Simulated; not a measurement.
Vibrational response of AlCu

These are results of DFT PBE, scalar-relativistic, plane waves, PAW, not measurements. Settings: 420 eV plane-wave cutoff, Γ-centred 24×24×14 mesh, Fermi-Dirac smearing of 0.15 eV. No spin polarisation. Phonons by linear response, acoustic sum rule imposed.

Equilibrium structure at this level:
```xyz
2
Lattice="2.7926 0.0000 0.0000 -1.3963 2.4185 0.0000 0.0000 0.0000 4.0714" Properties=species:S:1:pos:R:3 pbc="T T T"
Al    0.0000    0.0000    0.0000
Cu    0.0000    1.6123    2.0357
```

It was reached by relaxing an invented guess, and it needn't be the stable form of this composition. In a metal, frequencies depend on the k mesh and the smearing, soft modes most.

Optical modes at Γ:
```
frequency (meV)  degeneracy
           21.1           2
           37.2           1
```

All 3 optical modes at Γ are real: no displacement of atoms at fixed cell lowers the energy to second order. Strains and modes at other wave vectors aren't tested by this run.

Run time: the PBE phonon run behind this took 3.2 min on one thread of Arm Neoverse V2, with a peak memory of 1.7 GiB. The host was shared, so the time is rough. The program was a development build.
